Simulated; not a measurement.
# Computed properties of TlI

```
CELL_PARAMETERS angstrom
6.02814 0.00000 0.00000
-3.01407 5.22052 0.00000
0.00000 0.00000 7.09682
ATOMIC_POSITIONS crystal
Tl 0.33333 0.66667 0.93805
Tl 0.66667 0.33333 0.43805
I 0.33333 0.66667 0.43795
I 0.66667 0.33333 0.93795
```

Atom numbers follow the list: Tl1, Tl2, I3, I4.

The structure comes from a relaxation in the same program, started in the wurtzite type, and has space group P6_3/mmc. Whether it is a known phase or the ground state wasn't checked. The relaxation left the symmetry of that type.

No spin–orbit coupling, which matters for the heavy atoms here.

All numbers are computed: DFT, PBE, all-electron LAPW, scalar-relativistic; DFT, PBE, PAW with the program's default frozen-core files, scalar-relativistic; DFT, PBE, all-electron PAW with datasets made for the crystal, scalar-relativistic.

For LAPW: a Γ-centred 9×9×5 k mesh, Fermi–Dirac smearing of 0.05 eV, basis error target 0.5 meV/atom, no spin polarisation. PAW takes a cutoff of 420 eV at this cell. The crystal-made all-electron datasets (AE datasets) take a cutoff of 240 eV at this cell. The runs share mesh, smearing and spin set-up. Values come from LAPW unless marked.

No spin–orbit coupling: at heavy atoms the gradients can be off by tens of per cent for that reason.

| Item | Value |
| --- | --- |
| Band gap | 2.84 eV, direct at H (0.333, 0.333, 0.5) |
| Löwdin charges (with 0.04 e of the cell spilling out of the atomic basis, so their sizes and signs hang on that basis) | Tl1 0.15, I3 -0.13 e |
| Bader charges (from the PAW run) | Tl1 +0.59, I3 -0.59 e |
| Field gradients Vzz (crystal-made datasets) | Tl1 -1.61 (η = 0.00), I3 0.90 (η = 0.00) in 10²¹ V/m² |
| Volume per atom | 55.83 Å³ |
| Pressure at this cell | 0.02 GPa |

Time and hardware: 3 timed runs behind this (inputs of 4 atoms) took 60 s to 2.5 min of wall time each, on one thread (processor not recorded). The program was a development build.
